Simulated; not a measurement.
A generator proposed this cell of NdP3.

```
Nd P
1.0
     5.31907    0.00000    0.00000
    -2.65954    4.60645    0.00000
     0.00000    0.00000    3.83170
Nd P
1 3
Direct
  0.00000 0.00000 0.00000
  0.50000 0.00000 0.00000
  0.00000 0.50000 0.00000
  0.50000 0.50000 0.00000
```

These are results of an electronic-structure code, DFT PBE, scalar-relativistic, plane waves, PAW, and for the lanthanide a 4f-in-core norm-conserving potential, not measurements. Settings: cutoff 660 eV, Γ-centred mesh 6×6×4 on the computed 4-atom cell, Gaussian smearing of 0.10 eV; no spin polarisation.

Formation energies are uncorrected and refer to the elements' standard structures at the same level. The references include black phosphorus.

Task: What does a single point on this coarse mesh give?

Result: The pressure is 6.9 GPa (the mean over three directions, positive in compression), the largest force is 0.00 eV/Å (symmetry fixes the atoms), and the energy is +0.32 eV/atom against the elements. The shortest distance is 2.66 Å.

Task: How much does it gain on relaxing, and where does it end?

Result: Relaxing gains about 0.13 eV/atom (the start's value is from the coarse mesh, so the gain is rough) in 16 ionic steps and ends at +0.19 eV/atom on the finer mesh. The symmetry stays P6/mmm (No. 191). The volume per atom shrinks by 9.6 %, from 23.5 to 21.2 Å³. The shortest distance goes from 2.66 Å (Nd–P and P–P) to 2.84 Å (Nd–P and P–P). The ratio c/a of the conventional cell changes by a factor of 0.74. Conventional cell: a = 5.684 Å, c = 3.033 Å. Around Nd lie 6 P at 2.84 Å and 2 Nd at 3.03 Å; around P lie 4 P at 2.84 Å, 2 Nd at 2.84 Å and 2 P at 3.03 Å.

The last run used a 12×12×14 mesh (in the run's order of axes) for its 4-atom cell and Gaussian smearing of 0.10 eV. The reference form of P is held partly by dispersion forces, which this level lacks. The relaxation can't lower the symmetry of the start. Symmetry constrained the relaxation, so the result can be a saddle point. Another cell of NdP3 relaxed alike, in Pm-3m, lies 0.51 eV/atom lower, so this cell isn't the stable form at this level.

The lanthanide is trivalent by construction, without f bands, f moments or other valences. The reference runs of the other elements, and any phases without the lanthanide, used 420 eV, which shifts energies against them by under 10 meV/atom. The lanthanide's reference is the lowest of its hcp, dhcp and fcc cells.

Wall time of the runs with 4 atoms in the input, where recorded: PBE single point, 4.4 s; PBE cell relaxation (4 runs), 20 s to 2.9 min each. They ran on one thread of Arm Neoverse V1. Launch command: `dft run input.yaml --threads 1 --pin off --max-ram 2560MiB --backend cpu --events-out ev --progress --plain --runs-dir out`. Each time covers all that its run computed. The hosts were shared, so the times are rough. The program was a development build.
